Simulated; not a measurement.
Structure: a 12-atom cell of Zr3SiO8 built on the anatase structure (relaxed group Cm), at its r2SCAN minimum. The symmetry is Cm (No. 8, monoclinic); conventional cell a = 11.019 Å, b = 3.936 Å, c = 7.640 Å, β = 110.7°, 12.92 Å³ an atom. Around Zr lie 5 O at 2.02–2.08 Å; around Zr lie 6 O at 2.00–2.21 Å; around O lie 3 Zr at 2.03–2.12 Å; around O lie 1 Si at 1.74 Å and 1 Zr at 2.00 Å; around O lie 3 Zr at 2.02–2.11 Å; around O lie 3 Zr at 2.04–2.13 Å; around Zr lie 6 O at 2.03–2.13 Å; around Si lie 6 O at 1.74–2.00 Å (further sites aren't listed).

```
CELL_PARAMETERS angstrom
5.50866 -1.96795 0.09665
5.50866 1.96795 0.09665
-2.82159 0.00000 7.09973
ATOMIC_POSITIONS crystal
Zr 0.97410 0.97410 0.98417
Zr 0.25808 0.25808 0.36845
O 0.46368 0.46368 0.47372
O 0.22709 0.22709 0.09382
O 0.05356 0.05356 0.26645
O 0.80537 0.80537 0.41888
Zr 0.01163 0.01163 0.50866
Si 0.24016 0.24016 0.87362
O 0.41249 0.41249 0.95082
O 0.21582 0.21582 0.63071
O 0.06550 0.06550 0.79402
O 0.77252 0.77252 0.88668
```

3 runs of the program on this cell differ in the functional (and in the settings that go with it). Levels are in eV from each run's valence top; v1 is the last filled band, c1 the first empty one.

Run A, mean stress -1.8 GPa (compression positive):

| point | v4 | v3 | v2 | v1 | c1 | c2 |
| --- | --- | --- | --- | --- | --- | --- |
| Γ | -1.39 | -1.00 | -0.67 | -0.58 | 4.97 | 5.78 |
| C | -1.50 | -1.23 | -1.07 | -0.08 | 5.20 | 5.60 |
| Y₂ | -1.18 | -1.15 | -0.51 | -0.51 | 5.14 | 5.50 |
| M₂ | -1.29 | -0.87 | -0.70 | -0.69 | 5.51 | 5.57 |

Run B, mean stress -1.8 GPa (compression positive):

| point | v4 | v3 | v2 | v1 | c1 | c2 |
| --- | --- | --- | --- | --- | --- | --- |
| Γ | -1.39 | -1.00 | -0.68 | -0.58 | 5.74 | 6.55 |
| C | -1.50 | -1.23 | -1.07 | -0.08 | 5.97 | 6.38 |
| Y₂ | -1.18 | -1.15 | -0.51 | -0.51 | 5.91 | 6.28 |
| M₂ | -1.29 | -0.87 | -0.70 | -0.69 | 6.29 | 6.35 |

Run C, mean stress 0.0 GPa (compression positive):

| point | v4 | v3 | v2 | v1 | c1 | c2 |
| --- | --- | --- | --- | --- | --- | --- |
| Γ | -1.36 | -0.99 | -0.64 | -0.60 | 3.87 | 4.66 |
| C | -1.46 | -1.21 | -1.05 | -0.08 | 4.07 | 4.45 |
| Y₂ | -1.14 | -1.13 | -0.54 | -0.49 | 4.02 | 4.38 |
| M₂ | -1.26 | -0.85 | -0.71 | -0.67 | 4.39 | 4.45 |

**Question.** Match the runs to r2SCAN, HSE06, PBE0.

**Answer.** A is HSE06, B is PBE0, C is r2SCAN. In order of the gap: r2SCAN 3.87, HSE06 4.97, PBE0 5.74 eV. The stress vanishes for r2SCAN, which relaxed the cell.

The cell comes from a prototype generator: it can be a known phase or a hypothetical one. Spin polarisation is off.

The stress of a hybrid is loosely converged in these runs.

The meshes of the hybrids are coarse, so their gaps aren't converged to the digits shown.

Wall time of the runs with 12 atoms in the input: PBE band structure, 4.2 s; r2SCAN single point, 10 s; r2SCAN relaxation, 19 s; PBE relaxation, 33 s; HSE06 single point, 47 s; PBE0 single point, 51 s. They ran on one NVIDIA H100 GPU, with 2 threads of AMD EPYC 7R13 (Zen 3). This isn't a like-for-like benchmark. The hosts were shared, so the times are rough. The program was a development build.
